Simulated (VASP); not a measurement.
Input of a VASP 6.6.1 run:

The input INCAR:

```
SYSTEM = CdTe
PREC = Accurate ; ENCUT = 520
EDIFF = 1E-6 ; ISMEAR = 0
SIGMA = 0.02 ; LREAL = .False.
LASPH = .True. ; NELM = 60
ALGO = Normal ; ISIF = 2
LWAVE = .False. ; LCHARG = .True.
LDIPOL = .True. ; IDIPOL = 3
DIPOL = 0.5 0.5 0.500 ; GGA = PE
IVDW = 12 ; LELF = .True.
LVHAR = .True. ; LVACPOTAV = .True.
NBANDS = 16
```

Contents of KPOINTS:

```
regular mesh
0
Gamma
  9 9 1
  0 0 0
```

The input POSCAR:

```
CdTe
1.0
    4.7856986951      0.0000000000      0.0000000000
   -2.3928493475      4.1445366448      0.0000000000
    0.0000000000      0.0000000000     28.0000000000
Cd Te
1 1
Direct
    0.3333333333      0.6666666667      0.5100714286
    0.6666666667      0.3333333333      0.4899285714
```

Potentials or basis: VASP PAW PBE potentials, release 64 (Cd, Te).

The run is started by

```bash
$ cat potpaw_PBE.64/Cd/POTCAR potpaw_PBE.64/Te/POTCAR > POTCAR
$ mpirun -np 1 vasp_std > vasp.out
```

Predict the band gap on the k mesh.

1.14 eV, direct.

Estimate the largest force.

0.147 eV/Å.

Forces on the atoms (eV/Å):
```
Cd   0.000  0.000 -0.147
Te   0.000  0.000  0.147
```

Caveat: spin-orbit coupling is left out, which moves the levels of the heavy elements. As with any semilocal functional, this PBE gap is likely too small.

Time and hardware: the PBE+D3(BJ) single point behind this (2 atoms in its input) took 4.2 min (wall time) on one MPI rank of AMD EPYC 7R13 (Zen 3). The host was shared with other jobs.
